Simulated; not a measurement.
```cif
data_structure
_symmetry_space_group_name_H-M 'P 1'
_symmetry_Int_Tables_number 1
_cell_length_a 4.0270
_cell_length_b 4.0270
_cell_length_c 4.0270
_cell_angle_alpha 90.000
_cell_angle_beta 90.000
_cell_angle_gamma 90.000
_cell_volume 65.30
loop_
_atom_site_label
_atom_site_type_symbol
_atom_site_fract_x
_atom_site_fract_y
_atom_site_fract_z
_atom_site_occupancy
Cs1 Cs 0.00000 0.00000 0.00000 1
Au1 Au 0.50000 0.50000 0.50000 1
```

RPA correlation and exact exchange on PBE orbitals, hard PAW set made for 700 eV; 4×4×4 mesh, wave cutoff 700 eV, correlation extrapolated to infinite response cutoff from cutoffs up to 280 eV, 52 electrons, all correlated, 447 empty bands, long-wavelength term: optical limit. No spin-orbit coupling. The band count ends below the top response cutoff.

The cell is then scaled evenly to 1.128 times this volume.

Energy change of the cell: PBE -0.165 eV (mean pressure +3.2 GPa).

Problem. What change follows for the Hartree-Fock expression on these orbitals, RPA correlation and the RPA total?

Solution. The Hartree-Fock expression on these orbitals: -0.498 eV (mean pressure +9.6 GPa). RPA correlation: +0.402 eV (mean pressure -7.7 GPa). The RPA total: -0.096 eV (mean pressure +1.8 GPa).

The program warned that its long-wavelength term hit its cap. This ran on a trial build of the method. The cell is a model at fixed atoms and needn't be the relaxed known crystal. The correlation step scatters with the plane-wave count, here by about 0.03 eV. The mesh is coarse, so these steps aren't converged.
